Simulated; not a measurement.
## TeRh: settings compared

input.yaml:

```yaml
crystal:
  lattice:
    - [2.202167, 3.814261, 0.0]
    - [-2.202167, 3.814261, 0.0]
    - [0.0, 0.0, 7.142427]
  atoms:
    - { symbol: Rh, position: [0.33333, 0.33334, 0.0] }
    - { symbol: Rh, position: [0.66666, 0.66667, 0.5] }
    - { symbol: Te, position: [0.33333, 0.33334, 0.385] }
    - { symbol: Te, position: [0.66666, 0.66667, 0.885] }
  symmetry: { tolerance: 0.0003 }
kpoints:
  mp_grid: { grid: [5, 5, 3], shift: [0, 0, 0] }
magnetization:
  spin_polarized: false
scf:
  occupations: { method: fermi_dirac, width: 0.1242 }
hamiltonian:
  pseudopotentials: { kind: paw }
  xc: pbesol
basis:
  ecutwfc: 420
output:
  forces: true
  stress: true
  eigenvalues: true
```

Launch command:

```bash
dft run input.yaml --threads 1 --pin off --max-ram 2560MiB --backend cpu --events-out ev --progress --plain --runs-dir out
```

Origin of the cell: a known structure type with other elements, at an estimated volume, so it need not be a known compound.

Output of this run (shortened):

```
SCF iter   1: F=—  HF=-26479.635014 eV  Δρ=7.47e-3  dr2=9.47e-2
SCF iter   2: F=—  HF=-26479.620146 eV  Δρ=2.58e-3  dr2=4.59e-3
SCF iter   3: F=—  HF=-26479.619730 eV  Δρ=9.49e-4  dr2=1.14e-3
SCF iter   4: F=—  HF=-26479.619538 eV  Δρ=2.82e-4  dr2=1.26e-4
SCF iter   5: F=—  HF=-26479.619516 eV  Δρ=4.89e-5  dr2=3.56e-6
SCF iter   6: F=—  HF=-26479.619522 eV  Δρ=7.69e-6  dr2=1.02e-7
SCF iter   7: F=-26479.619522 eV  HF=-26479.619522 eV  Δρ=3.07e-6  dr2=1.12e-8
SCF 1 converged in 7 iterations: F = -26479.619522 eV  dr2 = 1.12e-8
SCF converged after 7 iterations
Free energy (F): -26479.619522 eV
Harris-Foulkes:  -26479.619522 eV  (|F-HF|=7.74e-9)
Internal energy: -26479.399694 eV  (E = F + TS)
E sigma→0 (E₀):  -26479.509608 eV
Entropy (-TS):   -0.219827 eV (-54.957 meV/atom)
Fermi energy:    8.682709 eV
--- Per-component energies (eV) ---
  E_band       = -1131.448373
  E_kinetic    = 1502.675570
  E_local      = -8121.306491  (includes V_loc(G=0)·N_el)
  E_nonlocal   = 106.000707
  E_hartree    = 3724.310224
  E_xc         = -680.541212
  E_vxc        = -754.511359  (∫ρ·V_xc dr)
  E_paw        = -16222.839053  (= ΣΔE_a)
  E_vpaw       = -1312.935416  (= ΣTr[D̂ρ^β])
  E_aug_tail   = 0.001355  (compensation charges beyond the density's cutoff)
  E_ewald      = -6789.002826
  E_core_change = 1.302030  (= ΣΔE_core)
  E_smearing   = -0.219827  (= −TS)
  Σ components = -26479.619522   (vs F -26479.619522, Δ=0.00e0)
--- Forces (eV/Å), atoms counted from 1 ---
  atom   1  Rh     0.000000    -0.000000     0.330134
  atom   2  Rh     0.000000     0.000000     0.330134
  atom   3  Te    -0.000000    -0.000000    -0.330126
  atom   4  Te    -0.000000     0.000000    -0.330126
  max |Σ_I F_I| component: 1.70e-5 eV/Å
--- Stress (GPa, compression-positive) ---
      -11.390860       0.000000      -0.000000
        0.000000     -11.390860       0.000000
       -0.000000       0.000000     -11.487769
  P = ⅓ Tr σ = -11.4232 GPa (-114.232 kbar)
```

The same input was run again with these changes:

1. `kpoints.mp_grid.grid` [5, 5, 3] → [2, 2, 2]; `scf.initial_density.chi_scale` default → 0.3; typed moments: none
2. `scf.initial_density.chi_scale` default → 0.3; `scf.algorithm` default → density_mixing
3. `basis.xc_grid` default → 4
4. `magnetization` { spin_polarized: false } → { spin_polarized: true, spin_orbit: true }; `hamiltonian.pseudopotentials` { kind: paw } → { kind: nc }; `scf.max_iter` default → 80; typed moments: none

```tsv
run	end	SCF iterations	P (GPa)	max force component (eV/Å)	moment (μB)	ΔE(σ→0) (meV/atom)
base	converged	7	-11.42	0.330	–	0
1	converged	9	-11.92	0.070	–	-48.33
2	converged	8	-11.42	0.330	–	0.00
3	converged	7	-11.42	0.330	–	0.00
4	input refused	0	–	–	–	–
```

Energies are compared only where functional, datasets, charge and starting cell are the same.

Not properties of the system: run 1 (too coarse or loose: `kpoints.mp_grid.grid` = [2, 2, 2]).

Caveats of the base run: no moments, though an odd count or open d shells may carry them; no spin-orbit coupling, though heavy elements are present; the k mesh is coarse if the cell is a metal.

Time of the base run: 2.2 s on 1 thread of Intel(R) Xeon(R) 6975P-C (Granite Rapids), with other jobs on the host, peak memory 0.41 GiB, from the program's own first density.
